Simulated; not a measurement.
# Photoemission of Si(111) with SH on 50 % of the top atoms and H on the rest

Aim: core-level components, unfolded bands and work function of Si(111) with SH on 50 % of the top atoms and H on the rest.

Main program and level: unnamed code; DFT, PBE, plane-wave PAW, scalar-relativistic; PAW set soft_1.

### Step 1. Set-up

The cell holds 34 atoms: 8 H, 2 S and 24 Si. Cell: a = 7.679 Å, b = 7.679 Å, c = 24.924 Å, α = 90.0°, β = 90.0°, γ = 60.0°. It derives from Si. How the cell was made: terminated face; group: SH; share of top atoms: 0.5; rest: H; oxygen in back bonds: 0; lower face: H. Regions: ad, 6 atoms (2 S and 4 H); L1, 4 atoms (4 Si); L2, 4 atoms (4 Si); L3, 4 atoms (4 Si); mid, 4 atoms (4 Si); rest, 12 atoms (8 Si and 4 H). Vacuum lies along c.

### Step 2. Relaxation

The cut or typed positions aren't at rest, and spectra shift with geometry, so the relaxation comes first. 12 atoms are held to stand for the bulk. A dipole correction cancels the field between unlike faces.

Input file input.yaml:

```yaml
crystal:
  lattice:
    - [7.6791796437, 0.0, 0.0]
    - [3.8395898218, 6.6503646517, 0.0]
    - [0.0, 0.0, 24.9237769138]
  atoms:
    - { symbol: H, position: [0.169288916, 0.0, 0.719143691] }
    - { symbol: H, position: [0.669288916, 0.0, 0.719143691] }
    - { symbol: S, position: [0.0, 0.0, 0.707106992] }
    - { symbol: S, position: [0.5, 0.0, 0.707106992] }
    - { symbol: H, position: [0.0, 0.5, 0.677416468] }
    - { symbol: H, position: [0.5, 0.5, 0.677416468] }
    - { symbol: Si, position: [0.0, 0.0, 0.622448876] }
    - { symbol: Si, position: [0.5, 0.0, 0.622448876] }
    - { symbol: Si, position: [0.0, 0.5, 0.622448876] }
    - { symbol: Si, position: [0.5, 0.5, 0.622448876] }
    - { symbol: Si, position: [0.833333333, 0.333333333, 0.591002879] }
    - { symbol: Si, position: [0.333333333, 0.333333333, 0.591002879] }
    - { symbol: Si, position: [0.833333333, 0.833333333, 0.591002879] }
    - { symbol: Si, position: [0.333333333, 0.833333333, 0.591002879] }
    - { symbol: Si, position: [0.833333333, 0.333333333, 0.496664891] }
    - { symbol: Si, position: [0.333333333, 0.333333333, 0.496664891] }
    - { symbol: Si, position: [0.833333333, 0.833333333, 0.496664891] }
    - { symbol: Si, position: [0.333333333, 0.833333333, 0.496664891] }
    - { symbol: Si, position: [0.166666667, 0.166666667, 0.465218895] }
    - { symbol: Si, position: [0.666666667, 0.166666667, 0.465218895] }
    - { symbol: Si, position: [0.166666667, 0.666666667, 0.465218895] }
    - { symbol: Si, position: [0.666666667, 0.666666667, 0.465218895] }
    - { symbol: Si, position: [0.166666667, 0.166666667, 0.370880907] }
    - { symbol: Si, position: [0.666666667, 0.166666667, 0.370880907] }
    - { symbol: Si, position: [0.166666667, 0.666666667, 0.370880907] }
    - { symbol: Si, position: [0.666666667, 0.666666667, 0.370880907] }
    - { symbol: Si, position: [0.0, 0.0, 0.339434911] }
    - { symbol: Si, position: [0.5, 0.0, 0.339434911] }
    - { symbol: Si, position: [0.0, 0.5, 0.339434911] }
    - { symbol: Si, position: [0.5, 0.5, 0.339434911] }
    - { symbol: H, position: [0.0, 0.0, 0.280856309] }
    - { symbol: H, position: [0.5, 0.0, 0.280856309] }
    - { symbol: H, position: [0.0, 0.5, 0.280856309] }
    - { symbol: H, position: [0.5, 0.5, 0.280856309] }
kpoints:
  mp_grid: { grid: [3, 3, 1] }
scf:
  occupations: { method: fermi_dirac, width: 0.02 }
  n_extra_bands: 24
hamiltonian:
  xc: pbe
  pseudopotentials: { kind: paw, paw: { folder: soft_1 } }
output:
  forces: true
  write_potential: true
  volumetric_format: []
efield:
  axis: 3
  dipole_correction: true
relax:
  f_tol: 0.03
  max_steps: 70
  constraints: [{ sites: [22, 23, 24, 25, 26, 27, 28, 29, 30, 31, 32, 33] }]
```

Started as:

```
dft run input.yaml --threads 4 --pin off --max-ram 11264MiB --backend cpu --events-out ev --progress --plain --runs-dir out
```

Numbers of over 12 decimals in the logs are rounded to 6 here.

The log of the run:

```text
scf.n_extra_bands = 24 over 58 filled bands (N_el = 116.0): the run solves 82 bands
Engine: dft, x86_64-unknown-linux-gnu
Pseudopotentials: kind: paw
Pseudopotential: H, paw, valence charge 1, recommended cutoff 420 eV (normal), soft_1/H.paw
Pseudopotential: S, paw, valence charge 6, recommended cutoff 420 eV (normal), soft_1/S.paw
Pseudopotential: Si, paw, valence charge 4, recommended cutoff 420 eV (normal), soft_1/Si.paw
Functional definition: PBE
  parameter kappa = 0.804
  parameter beta = 0.066725
  exchange = pbe_x(kappa = kappa, mu = beta*pi^2/3)
  correlation = pbe_c(beta = beta)
Crystal: 34 atoms, lattice volume = 1272.841 Å³
Basis set: ecut = 420 eV, 24809 PW (Γ), exchange–correlation on 108×108×360 points (8 copies of the dense FFT grid, shifted against one another)
Bands: 82, of which v1, the nominal top of the filled ones, is band 58 counted from 1 (57 counted from 0)
Symmetry: 2 space group operations
Space group: P1 (ITA 1), of the structure as read, at distance tolerance 1.1e-4 Å
k-points: 5 of 9 (time reversal used)
Non-local potential: H, projectors of the file, l = 0: 2, l = 1: 1
Non-local potential: S, projectors of the file, l = 0: 2, l = 1: 2, l = 2: 1
Non-local potential: Si, projectors of the file, l = 0: 2, l = 1: 2, l = 2: 1
PAW form: soft (Blöchl's): semilocal exchange-correlation on the pseudo side does not see the compensation charge
PAW one-centre angular grid: H, 110 points (default); XC on 64 Gauss nodes
PAW one-centre angular grid: S, 110 points (default); XC on 64 Gauss nodes
PAW one-centre angular grid: Si, 110 points (default); XC on 64 Gauss nodes
Initial density: superposition of atomic densities (neutral atoms: chi_scale 0, normalization atom)
Initial wavefunctions: pseudopotential atomic-orbital guess
Functional: x = pbe(κ = 0.804, μ = 0.219515), c = pbe(β = 0.066725)
SCF iter   1: F=—  HF=-17195.401289 eV  |F-HF|=—  |Δ(HF+E_count)|=         —  Δρ=3.92e-2  dr2=1.73e1  ethr=3.10e-3  p=0.000 e·Å  D=7.18e-7 V/Å  ΔV_dip=-0.00 eV  dr2_dipole=7.97e-3  V_vac-E_F(+/−)=6.30/6.30 eV  ⟨swp⟩=10.4  Hψ=2782  notcnv=0  defer=14
efield: sawtooth ramp at fractional position 0.9500 (placed from the atoms, in the widest stretch of the axis that holds none; the zero of the levels goes with the place), width 0.1000; the density the first Hamiltonian is built on has a dipole p = 0.000 e·Å; the dipole correction subtracts the counter field D = 7.18e-7 V/Å, which shifts the + side's vacuum level by -0.00 eV against the − side's; the planar-averaged density in the ramp window peaks in size at 1.4e-6 e/Å³
preconditioner: auto → Resta (q_TF=auto, 1.830 Å⁻¹)  ε∞=2.8  [insulator: Δε(μ)=1.372 eV  Ē_g=8.371 eV  σ=0.020 eV  W_gap=1.00  n_scr=134 (ndim 8)  ℏωp=11.2 eV  f_vac=0.468  D(μ)=0.00/eV (n_scr^D=0)  ε∞_Penn≈2.8  vacuum switching on, ρ_ref=5.1e-3 e/Å³]
SCF iter   2: F=—  HF=-17191.595381 eV  |F-HF|=—  |Δ(HF+E_count)|=    3.81e0  Δρ=1.94e-2  dr2=4.57e0  ethr=3.10e-3  p=0.065 e·Å  D=9.29e-3 V/Å  ΔV_dip=-0.23 eV  dr2_dipole=4.62e-3  V_vac-E_F(+/−)=5.44/5.67 eV  ⟨swp⟩=3.0  Hψ=754  notcnv=0  defer=82
SCF iter   3: F=—  HF=-17190.472740 eV  |F-HF|=—  |Δ(HF+E_count)|=    1.12e0  Δρ=2.22e-3  dr2=3.62e-1  ethr=3.10e-3  p=-0.122 e·Å  D=-1.74e-2 V/Å  ΔV_dip=0.43 eV  dr2_dipole=5.05e-2  V_vac-E_F(+/−)=4.44/4.00 eV  ⟨swp⟩=3.6  Hψ=710  notcnv=0  defer=80
SCF iter   4: F=—  HF=-17190.445753 eV  |F-HF|=—  |Δ(HF+E_count)|=   2.70e-2  Δρ=1.22e-3  dr2=5.70e-2  ethr=3.12e-4  p=0.013 e·Å  D=1.90e-3 V/Å  ΔV_dip=-0.05 eV  dr2_dipole=2.43e-2  V_vac-E_F(+/−)=4.37/4.41 eV  ⟨swp⟩=4.4  Hψ=666  notcnv=0  defer=84
SCF iter   5: F=—  HF=-17190.452514 eV  |F-HF|=—  |Δ(HF+E_count)|=   6.76e-3  Δρ=6.01e-4  dr2=2.77e-2  ethr=4.92e-5  p=-0.091 e·Å  D=-1.29e-2 V/Å  ΔV_dip=0.32 eV  dr2_dipole=6.53e-3  V_vac-E_F(+/−)=4.52/4.20 eV  ⟨swp⟩=5.2  Hψ=656  notcnv=0  defer=78
SCF iter   6: F=—  HF=-17190.450555 eV  |F-HF|=—  |Δ(HF+E_count)|=   1.96e-3  Δρ=2.14e-4  dr2=1.08e-3  ethr=2.39e-5  p=-0.067 e·Å  D=-9.57e-3 V/Å  ΔV_dip=0.24 eV  dr2_dipole=7.67e-5  V_vac-E_F(+/−)=4.42/4.18 eV  ⟨swp⟩=3.4  Hψ=542  notcnv=0  defer=78
SCF iter   7: F=—  HF=-17190.450795 eV  |F-HF|=—  |Δ(HF+E_count)|=   2.40e-4  Δρ=6.60e-5  dr2=1.07e-4  ethr=9.30e-7  p=-0.067 e·Å  D=-9.56e-3 V/Å  ΔV_dip=0.24 eV  dr2_dipole=7.10e-6  V_vac-E_F(+/−)=4.41/4.17 eV  ⟨swp⟩=2.0  Hψ=692  notcnv=0  defer=78
SCF iter   8: F=-17190.450870 eV  HF=-17190.450868 eV  |F-HF|=2.21e-6  |Δ(HF+E_count)|=   7.32e-5  Δρ=1.72e-5  dr2=4.32e-6  ethr=1.94e-8  p=-0.067 e·Å  D=-9.52e-3 V/Å  ΔV_dip=0.24 eV  dr2_dipole=8.05e-8  V_vac-E_F(+/−)=4.40/4.16 eV  ⟨swp⟩=12.0  Hψ=3981  notcnv=0
SCF 1 converged in 8 iterations: F = -17190.450870 eV  dr2 = 4.32e-6
  greatest PAW one-centre occupation: 0.856 electrons in one spin orbital (limit 2), on the S atom at site 3 (counted from 0), in its partial waves of l = 0
relax step   1: F+E_penalty+E_count = -17190.45087017 eV  Δ(F+E_penalty+E_count) = +0.000e0 eV  max|allowed force component| = 2.852e0 eV/Å  Δτ_max = 0.0000 Å  (8 SCF iters, dr2 threshold 2.25e-5 eV, accepted)
Initial density: handed on by an earlier stage of this run
Initial wavefunctions: those handed on with the density
iter 1 solved again at ethr=2.17e-4 eV; its pass at ethr=3.10e-3 eV (dr2=2.52e-1 eV) is discarded
SCF iter   1: F=—  HF=-17190.888783 eV  |F-HF|=—  |Δ(HF+E_count)|=         —  Δρ=5.96e-3  dr2=2.55e-1  ethr=2.17e-4  p=-0.067 e·Å  D=-9.52e-3 V/Å  ΔV_dip=0.24 eV  dr2_dipole=2.57e-3  V_vac-E_F(+/−)=4.36/4.13 eV  ⟨swp⟩=2.4  Hψ=1772  notcnv=0  defer=79
efield: sawtooth ramp at fractional position 0.9500 (handed on by an earlier solve), width 0.1000; the density the first Hamiltonian is built on has a dipole p = -0.067 e·Å; the dipole correction subtracts the counter field D = -9.52e-3 V/Å, which shifts the + side's vacuum level by +0.24 eV against the − side's; the planar-averaged density in the ramp window peaks in size at 1.7e-6 e/Å³
preconditioner: auto → Resta (q_TF=auto, 1.830 Å⁻¹)  ε∞=2.9  [insulator: Δε(μ)=1.060 eV  Ē_g=8.106 eV  σ=0.020 eV  W_gap=1.00  n_scr=134 (ndim 8)  ℏωp=11.2 eV  f_vac=0.489  D(μ)=0.00/eV (n_scr^D=0)  ε∞_Penn≈2.9  vacuum switching on, ρ_ref=4.8e-3 e/Å³]
SCF iter   2: F=—  HF=-17190.858317 eV  |F-HF|=—  |Δ(HF+E_count)|=   3.05e-2  Δρ=3.05e-3  dr2=6.57e-2  ethr=2.17e-4  p=-0.104 e·Å  D=-1.48e-2 V/Å  ΔV_dip=0.37 eV  dr2_dipole=3.07e-5  V_vac-E_F(+/−)=4.47/4.11 eV  ⟨swp⟩=1.4  Hψ=333  notcnv=0  defer=79
[...]
SCF iter   5: F=—  HF=-17191.025991 eV  |F-HF|=—  |Δ(HF+E_count)|=   1.02e-6  Δρ=6.17e-6  dr2=1.59e-6  ethr=1.10e-8  p=-0.109 e·Å  D=-1.55e-2 V/Å  ΔV_dip=0.39 eV  dr2_dipole=7.75e-8  V_vac-E_F(+/−)=4.50/4.12 eV  ⟨swp⟩=2.0  Hψ=414  notcnv=0  defer=78
SCF iter   6: F=—  HF=-17191.025991 eV  |F-HF|=—  |Δ(HF+E_count)|=   1.40e-7  Δρ=2.56e-6  dr2=2.28e-7  ethr=1.37e-9  p=-0.109 e·Å  D=-1.55e-2 V/Å  ΔV_dip=0.39 eV  dr2_dipole=6.43e-9  V_vac-E_F(+/−)=4.50/4.12 eV  ⟨swp⟩=2.0  Hψ=509  notcnv=0  defer=78
SCF iter   7: F=-17191.025991 eV  HF=-17191.025991 eV  |F-HF|=1.63e-8  |Δ(HF+E_count)|=   3.94e-8  Δρ=1.20e-6  dr2=2.74e-8  ethr=8.62e-11  p=-0.109 e·Å  D=-1.55e-2 V/Å  ΔV_dip=0.39 eV  dr2_dipole=4.30e-10  V_vac-E_F(+/−)=4.50/4.12 eV  ⟨swp⟩=10.2  Hψ=2936  notcnv=0
SCF 8 converged in 7 iterations: F = -17191.025991 eV  dr2 = 2.74e-8
relax step   8: F+E_penalty+E_count = -17191.02599119 eV  Δ(F+E_penalty+E_count) = -2.991e-4 eV  max|allowed force component| = 1.934e-2 eV/Å  Δτ_max = 0.0330 Å  (7 SCF iters, accepted)
NSCF: frozen V_eff on 5 k-points
the band table was solved once a step of the walk had ended and its energy, with any forces and stress, was formed, with the checks that follow a solve (3104 applications of the Hamiltonian). They found nothing against the state; the energy, forces and stress were not computed again (output.eigenvalues in the input reference)
WARN: The output density's exchange-correlation potential varies sharply where the density is thin. Do not read a vacuum level from v_tot or v_xc, or from such a field of the output density. On a cell that repeats whose density bears no net charge and no dipole along the vacuum's axis use v_es (v_loc + v_h of the components); under efield.dipole_correction with no amplitude use v_es + v_field, which holds any externa [...]
SCF converged after 7 iterations
Free energy (F): -17191.025991 eV
Harris-Foulkes:  -17191.025991 eV  (|F-HF|=1.63e-8)
Internal energy: -17191.025991 eV  (E = F + TS)
E sigma→0 (E₀):  -17191.025991 eV
Fermi energy:    0.281677 eV
Dipole field:    D = -0.015450 V/Å  (p = -0.108678 e·Å, saw-weighted, corrected)
Work function:   Φ+ = 4.5019 eV   Φ− = 4.1169 eV
Levels:          The Fermi level and band energies are counted from a zero that moves with the ramp; work functions are not
--- Per-component energies (eV) ---
  E_band       = -624.325065
  E_kinetic    = 1291.272112
  E_local      = -30533.006678  (includes V_loc(G=0)·N_el)
  E_nonlocal   = 621.381481
  E_hartree    = 14728.601374
  E_xc         = -1599.495486
  E_vxc        = -1396.745380  (∫ρ·V_xc dr)
  E_paw        = -13500.687375  (= ΣΔE_a)
  E_vpaw       = -64.687972  (= ΣTr[D̂ρ^β])
  E_aug_tail   = -0.006938  (compensation charges beyond the density's cutoff)
  E_efield     = 0.000840  (sawtooth field / dipole correction)
  E_vefield    = 0.270842  (∫n·V_field dr)
  E_ewald      = 11800.914681
  E_smearing   = -0.000000  (= −TS)
  E_closure    = -0.000000  (closes the sum)
  Σ components = -17191.025991   (vs F -17191.025991, Δ=0.00e0)
--- Forces (eV/Å), atoms counted from 1 ---
  atom   1  H     -0.01399664    -0.00767439     0.00133969
  atom   2  H     -0.01399664    -0.00767439     0.00133969
  atom   3  S      0.01933937     0.00806306    -0.00009774
  atom   4  S      0.01933937     0.00806306    -0.00009774
  atom   5  H      0.00072465    -0.00225364    -0.00241661
  atom   6  H      0.00072465    -0.00225364    -0.00241661
  atom   7  Si    -0.00493707     0.00012904    -0.00333548
  atom   8  Si    -0.00493707     0.00012904    -0.00333548
  atom   9  Si     0.00068886     0.00307923     0.00648517
  atom  10  Si     0.00068886     0.00307923     0.00648517
  atom  11  Si     0.00068357     0.00101181    -0.00781088
  atom  12  Si     0.00068357     0.00101181    -0.00781088
  atom  13  Si     0.00022675    -0.00583073     0.00712442
  atom  14  Si     0.00022675    -0.00583073     0.00712442
  atom  15  Si    -0.00037034     0.00149244     0.00089773
  atom  16  Si    -0.00037034     0.00149244     0.00089773
  atom  17  Si    -0.00118482     0.00330835    -0.00294682
  atom  18  Si    -0.00118482     0.00330835    -0.00294682
  atom  19  Si     0.00012898     0.00144269    -0.00206295
  atom  20  Si     0.00012898     0.00144269    -0.00206295
  atom  21  Si     0.00027621    -0.00229804     0.00289813
  atom  22  Si     0.00027621    -0.00229804     0.00289813
  atom  23  Si    -0.00381699    -0.00195496    -0.07054350
  atom  24  Si    -0.00381699    -0.00195496    -0.07054350
  atom  25  Si     0.00177199     0.00107654    -0.08017219
  atom  26  Si     0.00177199     0.00107654    -0.08017219
  atom  27  Si     0.00165453    -0.00057082     0.84857713
  atom  28  Si     0.00165453    -0.00057082     0.84857713
  atom  29  Si    -0.00082947     0.00081604     0.84836165
  atom  30  Si    -0.00082947     0.00081604     0.84836165
  atom  31  H     -0.00117966     0.00022992    -0.77328865
  atom  32  H     -0.00117966     0.00022992    -0.77328865
  atom  33  H      0.00081467    -0.00009157    -0.77303979
  atom  34  H      0.00081467    -0.00009157    -0.77303979
  max |Σ_I F_I| component: 6.14e-5 eV/Å
--- Band table (eV; the first three rows and the last of 5) ---
  k-point 0: bands = [... 54 lower, -0.7372, -0.6710, -0.2924, -0.2537, 0.8326, 0.8358, 0.8419, 1.3690, ... 20 higher]
  k-point 1: bands = [... 54 lower, -1.4970, -1.2827, -1.1296, -0.6604, 0.9789, 1.5621, 1.6652, 1.7410, ... 20 higher]
  k-point 2: bands = [... 54 lower, -1.4269, -1.2793, -1.1998, -0.6824, 0.9861, 1.5758, 1.6570, 1.7211, ... 20 higher]
  k-point 4: bands = [... 54 lower, -1.6625, -1.4785, -1.3948, -1.3386, 1.9469, 2.1402, 2.2661, 2.3249, ... 20 higher]
--- Relaxed structure (8 steps of the walk, 8 accepted, 0 SCFs on fresh bases) ---
  F+E_penalty+E_count = -17191.02599119 eV   max|allowed force component| = 1.934e-2 eV/Å
  atoms:
    - { symbol: H, position: [0.091659, 0.082335, 0.719746] }
    - { symbol: H, position: [0.591659, 0.082335, 0.719746] }
    - { symbol: S, position: [-0.013186, -0.014474, 0.710705] }
    - { symbol: S, position: [0.486814, -0.014474, 0.710705] }
    - { symbol: H, position: [-0.0012615, 0.499017, 0.684271] }
    - { symbol: H, position: [0.498738, 0.499017, 0.684271] }
    - { symbol: Si, position: [-0.00177466, -0.000939687, 0.623633] }
    - { symbol: Si, position: [0.498225, -0.000939687, 0.623633] }
    - { symbol: Si, position: [-0.00117359, 0.498484, 0.624046] }
    - { symbol: Si, position: [0.498826, 0.498484, 0.624046] }
    - { symbol: Si, position: [0.831510, 0.333049, 0.592601] }
    - { symbol: Si, position: [0.331510, 0.333049, 0.592601] }
    - { symbol: Si, position: [0.832292, 0.831303, 0.592458] }
    - { symbol: Si, position: [0.332292, 0.831303, 0.592458] }
    - { symbol: Si, position: [0.833303, 0.333116, 0.497748] }
    - { symbol: Si, position: [0.333303, 0.333116, 0.497748] }
    - { symbol: Si, position: [0.833486, 0.833432, 0.497573] }
    - { symbol: Si, position: [0.333486, 0.833432, 0.497573] }
    - { symbol: Si, position: [0.166507, 0.166802, 0.465612] }
    - { symbol: Si, position: [0.666507, 0.166802, 0.465612] }
    - { symbol: Si, position: [0.166957, 0.666447, 0.465582] }
    - { symbol: Si, position: [0.666957, 0.666447, 0.465582] }
    - { symbol: Si, position: [0.166667, 0.166666667, 0.370881] }
    - { symbol: Si, position: [0.666667, 0.166666667, 0.370881] }
    - { symbol: Si, position: [0.166666667, 0.666666667, 0.370881] }
    - { symbol: Si, position: [0.666666667, 0.666666667, 0.370881] }
    - { symbol: Si, position: [0.0, 0.0, 0.339435] }
    - { symbol: Si, position: [0.5, 0.0, 0.339435] }
    - { symbol: Si, position: [0.0, 0.5, 0.339435] }
    - { symbol: Si, position: [0.5, 0.5, 0.339435] }
    - { symbol: H, position: [0.0, 0.0, 0.280856309] }
    - { symbol: H, position: [0.5, 0.0, 0.280856309] }
    - { symbol: H, position: [0.0, 0.5, 0.280856309] }
    - { symbol: H, position: [0.5, 0.5, 0.280856309] }
```

Wall time 3.6 min (4 threads of Intel Xeon at 2.50GHz (Skylake/Cascade Lake), shared host); peak memory 2.3 GiB.

Relaxation path:

```csv
step,energy less that of the first step (eV),largest force component (eV/Å)
1,0.0000,2.8516
2,-0.4055,1.1016
3,-0.5115,0.8126
4,-0.5657,0.0659
5,-0.5693,0.0551
6,-0.5740,0.0197
7,-0.5748,0.0183
8,-0.5751,0.0193
```

Forces are held to the 2 operations that the run works with; a distortion that breaks them can't arise in this run.

The atoms that moved most (Å):

```csv
atom,dx,dy,dz,length
H1,-0.280,0.548,0.015,0.615
H2,-0.280,0.548,0.015,0.615
S3,-0.157,-0.096,0.090,0.205
S4,-0.157,-0.096,0.090,0.205
H5,-0.013,-0.007,0.171,0.172
H6,-0.013,-0.007,0.171,0.172
Si9,-0.015,-0.010,0.040,0.044
Si10,-0.015,-0.010,0.040,0.044
```

Numbers from this step:

* free energy: -17191.0260 eV
* Fermi energy: 0.2817 eV
* symmetry operations: 2
* gap on the k-mesh: 1.086 eV
* ionisation potential, upper face: 5.037 eV
* upper vacuum level less the lowest empty level (Kohn–Sham affinity): 3.951 eV
* ionisation potential, lower face: 4.652 eV

The relaxation ends 17 meV an atom lower, with a largest force component of 0.019 eV/Å on the free atoms.

(Continued in part 2 of 4.)

[Logs are printed without paths, hosts, clocks, repeated set-up lines and the standing remarks that a program may print on its own settings, such as how far it seeks lower states.]

[Hosts, paths, dates, database ids (printed as entryN), source tags and the programs' standing remarks are cut or masked in the printed files.]

[Maps of the electrostatic potential energy from the program leave out the sawtooth potential of an applied field or a dipole correction, so their vacuum need not be flat; work functions include it.]
